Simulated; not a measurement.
The elements of this relaxed trial crystal are hidden behind letters.

```
lattice vectors (Å)
   2.8158    1.6257    3.3280
  -2.8158    1.6257    3.3280
   0.0000   -3.2514    3.3280
fractional positions
X 0.6230 0.6230 0.6230
X 0.3770 0.3770 0.3770
Z 0.7092 0.1460 0.1460
Z 0.8540 0.2908 0.8540
Z 0.1460 0.7092 0.1460
Z 0.2908 0.8540 0.8540
Z 0.1460 0.1460 0.7092
Z 0.8540 0.8540 0.2908
```

These are results of an electronic-structure code, DFT PBE, scalar-relativistic, plane waves, PAW, not measurements. The final run on the 8-atom cell used 420 eV, a Γ-centred 6×6×6 mesh, 0.02 eV smearing and no spin polarisation.

| Property | Result |
| --- | --- |
| Space group | R-3m (No. 166) |
| Conventional cell | a = 5.632 Å, c = 9.984 Å |
| Volume per atom | 11.43 Å³ |
| Density | 2.33 g/cm³ |
| Formation energy | +0.306 eV/atom |
| Gap on the 6×6×6 mesh of the 8-atom cell | 0.89 eV |

Energies are uncorrected and count from the elements' standard states at the same level.

**Question.** X is a p-block element of period 3 and Z is a p-block element of period 2. Which elements are they?

**Answer.** X = Si, Z = C, so the formula is SiC3. Density times volume gives a mean mass of 2.33 × 11.43/1.6605 = 16.0 u per atom, and this set has 16.0 u. Among the elements that the hints allow, noble gases aside, only these give it. Around Si lie 3 C at 1.88 Å and 1 Si at 2.46 Å; around C lie 2 C at 1.42 Å and 1 Si at 1.88 Å.

Kohn–Sham gaps at this level usually fall short of measured ones. A later test with randomly moved atoms came back to the same energy, though modes that don't fit the test's cell weren't probed.

Of two of the runs behind this (PBE cell relaxation; inputs of 8 atoms), the shorter took 17 s of wall time and the longer 18 s, on one thread of Arm Neoverse V2. Launch command: `dft run input.yaml --threads 1 --pin off --max-ram 2560MiB --backend cpu --events-out ev --progress --plain --runs-dir out`. The hosts were shared with other jobs. The program was a development build.
